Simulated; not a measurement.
**Redistribution: C3H6O + C3H6FI → C2H3IO + C4H9F**

Species: C3H6O (acetone) `CC(C)=O`, singlet; C3H6FI `CC(I)CF`, singlet; C2H3IO (acetyl iodide) `CC(=O)I`, singlet; C4H9F `CC(C)CF`, singlet. The partners trade CH3 for I; both sit on C, so the bond types are kept.

Shapes, held fixed at every level: PBE0-D4/def2-TZVP. Flexible molecules stand in one conformer, not always the lowest. Programs: an electronic-structure code. Electronic energies: no zero-point or thermal term.

Estimate ΔE of this reaction.

The highest level, CCSD(T)/def2-TZVPP, gives ΔE = -13.5 kJ/mol; the levels span -20.8 to -8.9. The column of differences is taken from that level and isn't an error. No measured value is set beside it here. For atoms past krypton def2 sets carry core potentials with scalar relativity. Correlated rows may include outer-core shells of I, which these sets cover unevenly. Core time is wall time times threads, on shared x86 and Arm servers, and rough.

| level | kind | ΔE (kJ/mol) | less CCSD(T)/def2-TZVPP | core time (sum over the molecules) |
| --- | --- | --- | --- | --- |
| B3LYP-D4/def2-TZVPP | global hybrid | -20.8 | -7.3 | 53 s |
| PBE0-D4/def2-TZVPP | global hybrid | -18.5 | -5.0 | 33 s |
| wB97M-V/def2-TZVPP | range-separated hybrid | -12.6 | +0.9 | 2.1 min |
| wB97X-V/def2-TZVPP | range-separated hybrid | -11.5 | +2.0 | 86 s |
| B2PLYP/def2-TZVPP | double hybrid | -20.1 | -6.6 | 68 s |
| CCSD/def2-TZVPP | coupled cluster or CI | -8.9 | +4.6 | – |
| CCSD(T)/def2-TZVPP | coupled cluster or CI | -13.5 | 0.0 | 23 min |

Run times: 27 timed runs behind this (inputs of 7 to 14 atoms) needed 1.7 s to 5.7 min of wall time each (median 7 s), on 2 to 4 threads of Arm Neoverse V1 or Arm Neoverse V2 (where recorded). Among them: PBE0-D4/def2-TZVPP single point (4 runs), 1.7 to 3.1 s each; CCSD(T)/def2-TZVPP single point (4 runs), 68 s to 5.7 min each. The times give a sense of scale, and aren't a controlled comparison. Some hosts were shared with other jobs. The program was a development build.
